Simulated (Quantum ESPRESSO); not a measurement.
## ReSe2 in Quantum ESPRESSO: the effect of functional

ReSe2:

```
Re Se
1.0
     3.72076    0.00000    0.00000
    -1.86038    3.22227    0.00000
     0.00000    0.00000    6.00236
Re Se
1 2
Cartesian
  0.0000 0.0000 0.0000
  0.0000 2.1482 1.5126
  1.8604 1.0741 4.4898
```

The cell comes from a database or a generator and needn't be the stable form of this composition.

Alike in all runs:

* Program: Quantum ESPRESSO 7.5
* Task: single point
* Potentials or basis: SPMS 1.0 PBE
* Cutoff: 952 eV
* Density cutoff: 3810 eV
* k mesh: 6 × 6 × 3
* Occupations: gaussian, width 0.05 eV
* Spin: collinear spin, ferromagnetic start
* Starting moments: [3.0, 0.0, 0.0] μB
* Hubbard terms: Re d U = 5 eV

```tsv
functional	gap on the mesh (eV)	pressure (GPa)	largest force (eV/Å)
LDA	0.66	-6.9	1.11
PBEsol	0.96	-3.5	0.81
revPBE	?	?	?
RPBE	1.21	3.4	0.37
PW91	1.08	0.5	0.53
```

Q: What does the run with functional revPBE give?

A: gap on the mesh 1.18 eV; pressure 2.7 GPa; largest force 0.41 eV/Å.

Caveats: the potentials were made for another functional, which shifts forces and pressure; spin-orbit coupling is left out, which moves the levels of the heavy elements; an odd mesh through Γ misses points on the zone boundary, where band edges often lie; this functional lacks dispersion, which binds the layers, so the pressure and a relaxed spacing across them are unreliable (some runs).

Runs at the PBE level aren't shown here.

Wall times with 3 atoms in the input: RPBE+U single point, 40 s; PW91+U single point, 41 s; revPBE+U single point, 41 s; LDA+U single point, 42 s; PBEsol+U single point, 43 s. They ran on 2 MPI ranks of Arm Neoverse V2. Launch command: `OMP_NUM_THREADS=1 mpirun -n 2 pw.x -nk 2 -in pw.in > pw.out`. This isn't a like-for-like benchmark. The hosts were shared with other jobs, which can slow a run.
